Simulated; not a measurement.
# What a trial cell of FePt3 relaxes into

Level of theory: DFT PBE, scalar-relativistic, plane waves, PAW. Cutoff 420 eV, Γ-centred k mesh, Gaussian smearing, no spin polarisation in the final step.

The start puts FePt3 on the Li3N structure type (P6/mmm, No. 191), with Fe in place of N, Pt in place of Li, at a guessed volume.

```xyz
4
Lattice="4.0413 0.0000 0.0000 -2.0207 3.4999 0.0000 0.0000 0.0000 4.2652" Properties=species:S:1:pos:R:3 pbc="T T T"
Fe    0.0000    0.0000    0.0000
Pt    0.0000    0.0000    2.1326
Pt    0.0000    2.3333    0.0000
Pt    2.0207    1.1666    0.0000
```

Cell and atoms relax at zero pressure; the relaxation can't lower the symmetry of the start. After a coarse first stage the cell is made exact in the group found at 0.06 Å.

The zero of energy is the elements' standard structures at the same level; no fitted shifts are applied.

(1) Describe the relaxed structure.

(2) What are its volume, energy, density and gap?

Results:

(1) It keeps P6/mmm (No. 191). The result has the Li3N structure. Conventional cell: a = 4.442 Å, c = 4.471 Å. Fe is coordinated by 2 Pt at 2.24 Å and 6 Pt at 2.56 Å; Pt on Wyckoff site b (1 atom of the primitive cell) is coordinated by 2 Fe at 2.24 Å; Pt on Wyckoff site c (2 atoms of the primitive cell) has 3 Fe at 2.56 Å and 3 Pt at 2.56 Å.

```cif
data_structure
_symmetry_space_group_name_H-M 'P6/mmm'
_symmetry_Int_Tables_number 191
_cell_length_a 4.4419
_cell_length_b 4.4419
_cell_length_c 4.4713
_cell_angle_alpha 90.000
_cell_angle_beta 90.000
_cell_angle_gamma 120.000
_cell_volume 76.40
loop_
_atom_site_label
_atom_site_type_symbol
_atom_site_symmetry_multiplicity
_atom_site_Wyckoff_symbol
_atom_site_fract_x
_atom_site_fract_y
_atom_site_fract_z
_atom_site_occupancy
Fe1 Fe 1 a 0.00000 0.00000 0.00000 1
Pt1 Pt 1 b 0.00000 0.00000 0.50000 1
Pt2 Pt 2 c 0.33333 0.66667 0.00000 1
```

(2) The volume per atom is 19.10 Å³ and the density is 13.93 g/cm³. The energy over the elements is 0.94 eV/atom and the gap on the 12×12×10 mesh is 0 eV (a metal).

The final run used a 12×12×10 mesh on its 4-atom cell and 0.10 eV smearing. For metals, differences of a few meV/atom aren't resolved. Spin–orbit coupling is left out. Symmetry constrained the relaxation, so the result can be a saddle point.

Cost: 3 runs of about 1.4 core-minutes in all, on Intel Xeon 6975P-C (Granite Rapids) (shared hosts).